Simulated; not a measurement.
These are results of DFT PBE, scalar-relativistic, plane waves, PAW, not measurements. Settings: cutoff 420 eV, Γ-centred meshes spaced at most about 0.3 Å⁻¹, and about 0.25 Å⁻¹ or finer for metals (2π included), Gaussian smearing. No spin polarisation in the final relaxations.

Temperature and zero-point effects are left out.

Compare these two cells of Mg₂ZnTe₃, each relaxed at this level.

A.

```cif
data_structure
_symmetry_space_group_name_H-M 'P-3m1'
_symmetry_Int_Tables_number 164
_cell_length_a 4.2022
_cell_length_b 4.2022
_cell_length_c 20.3207
_cell_angle_alpha 90.000
_cell_angle_beta 90.000
_cell_angle_gamma 120.000
_cell_volume 310.76
loop_
_atom_site_label
_atom_site_type_symbol
_atom_site_symmetry_multiplicity
_atom_site_Wyckoff_symbol
_atom_site_fract_x
_atom_site_fract_y
_atom_site_fract_z
_atom_site_occupancy
Mg1 Mg 1 a 0.00000 0.00000 0.00000 1
Mg2 Mg 2 c 0.00000 0.00000 0.82980 1
Mg3 Mg 1 b 0.00000 0.00000 0.50000 1
Zn1 Zn 2 c 0.00000 0.00000 0.33509 1
Te1 Te 2 d 0.33333 0.66667 0.91495 1
Te2 Te 2 d 0.33333 0.66667 0.25579 1
Te3 Te 2 d 0.33333 0.66667 0.58554 1
```

B.

```cif
data_structure
_symmetry_space_group_name_H-M 'P-6m2'
_symmetry_Int_Tables_number 187
_cell_length_a 4.1966
_cell_length_b 4.1966
_cell_length_c 20.3732
_cell_angle_alpha 90.000
_cell_angle_beta 90.000
_cell_angle_gamma 120.000
_cell_volume 310.73
loop_
_atom_site_label
_atom_site_type_symbol
_atom_site_symmetry_multiplicity
_atom_site_Wyckoff_symbol
_atom_site_fract_x
_atom_site_fract_y
_atom_site_fract_z
_atom_site_occupancy
Mg1 Mg 2 g 0.00000 0.00000 0.08487 1
Mg2 Mg 2 g 0.00000 0.00000 0.74523 1
Zn1 Zn 2 g 0.00000 0.00000 0.41980 1
Te1 Te 1 c 0.33333 0.66667 0.00000 1
Te2 Te 2 h 0.33333 0.66667 0.34044 1
Te3 Te 2 i 0.66667 0.33333 0.16983 1
Te4 Te 1 f 0.66667 0.33333 0.50000 1
```

Question: Which arrangement of the elements on these sites is preferred, and by what margin?

Answer: They are level within the accuracy (3 meV/atom apart, with B the lower in these runs). The two share one framework of sites and differ in which element sits where. A has Mg and Zn ordered on nickel arsenide sites, space group P-3m1 (No. 164), 25.9 Å³/atom and no gap on its mesh; B has Mg and Zn ordered on nickel arsenide sites, space group P-6m2 (No. 187), 25.9 Å³/atom and no gap. Counting Te atoms around Mg and Zn (those within 1.25 times the shortest such distance or 1.15 times the sum of covalent radii), A and B both have Mg 6, Zn 6. In A, Mg on a site of symmetry -3m is surrounded by 6 Te at 2.98 Å and 2 Mg at 3.46 Å; around Zn lie 6 Te at 2.91 Å and 2 Mg at 3.35 Å; Te on its first site has 6 Mg at 2.98 Å; 4 more sites not described. In B, around Mg on its first site lie 6 Te at 2.98 Å and 2 Mg at 3.46 Å; Zn has 6 Te at 2.91–2.92 Å, 1 Zn at 3.27 Å and 1 Mg at 3.36 Å; Te on a site of symmetry -6m2 is surrounded by 6 Mg at 2.98 Å; 4 more sites not described. Both come from invented guesses.

Spin–orbit coupling, which can matter for Te, is left out. The zero gap of P-6m2 may come from the functional, which often closes small gaps, or the cell may be a true semimetal. Cells relaxed within their symmetry can be saddle points.

Timing: of two of the runs behind this (PBE cell relaxation; inputs of 12 atoms), the shorter took 9.4 min of wall time and the longer 16 min, on one thread of Intel Xeon at 2.5 GHz (Skylake/Cascade Lake). Launch command: `dft run input.yaml --threads 1 --pin off --max-ram 2560MiB --backend cpu --events-out ev --progress --plain --runs-dir out`. The hosts were shared with other jobs. The program was a development build.
